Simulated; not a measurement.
## Relaxing HfCo

Level of theory: DFT PBE, scalar-relativistic, plane waves, PAW. Cutoff 420 eV, Γ-centred k mesh, Gaussian smearing, no spin polarisation in the final step.

HfCo was placed on the zinc blende structure type (F-43m, No. 216), with Hf in place of Zn, Co in place of S, at a guessed volume.

```yaml
crystal:
  lattice:
    - [0.00000, 2.54308, 2.54308]
    - [2.54308, 0.00000, 2.54308]
    - [2.54308, 2.54308, 0.00000]
  atoms:
    - { symbol: Hf, position: [0.00000, 0.00000, 0.00000] }
    - { symbol: Co, position: [0.75000, 0.75000, 0.75000] }
```

Cell and atoms relax at zero pressure; the relaxation can't lower the symmetry of the start. After a coarse first stage the cell is made exact in the group found at 0.06 Å.

Formation energies are uncorrected and refer to the elements' standard structures at the same level.

**Question.** What does it relax into?

**Answer.** It keeps F-43m (No. 216). The result has the zinc blende structure. Conventional cell: a = 5.626 Å. Hf is coordinated by 4 Co at 2.44 Å; around Co lie 4 Hf at 2.44 Å.

```cif
data_structure
_symmetry_space_group_name_H-M 'F-43m'
_symmetry_Int_Tables_number 216
_cell_length_a 5.6259
_cell_length_b 5.6259
_cell_length_c 5.6259
_cell_angle_alpha 90.000
_cell_angle_beta 90.000
_cell_angle_gamma 90.000
_cell_volume 178.07
loop_
_atom_site_label
_atom_site_type_symbol
_atom_site_symmetry_multiplicity
_atom_site_Wyckoff_symbol
_atom_site_fract_x
_atom_site_fract_y
_atom_site_fract_z
_atom_site_occupancy
Hf1 Hf 4 a 0.00000 0.00000 0.00000 1
Co1 Co 4 c 0.25000 0.25000 0.25000 1
```

**Question.** What are its volume, energy, density and gap?

**Answer.** The volume per atom is 22.26 Å³. The density is 8.86 g/cm³ and the energy over the elements is 0.95 eV/atom. The gap on the 18×18×18 mesh is 0 eV (a metal).

The final run used a 18×18×18 mesh on its 2-atom cell and 0.10 eV smearing. The k mesh leaves about 4 meV/atom of noise in metals. Spin–orbit coupling is left out. A structure relaxed within its symmetry needn't be a true minimum.

Cost: 3 runs of about 0.39 core-minutes in all, on AMD EPYC 9B45 (Zen 5) (shared hosts).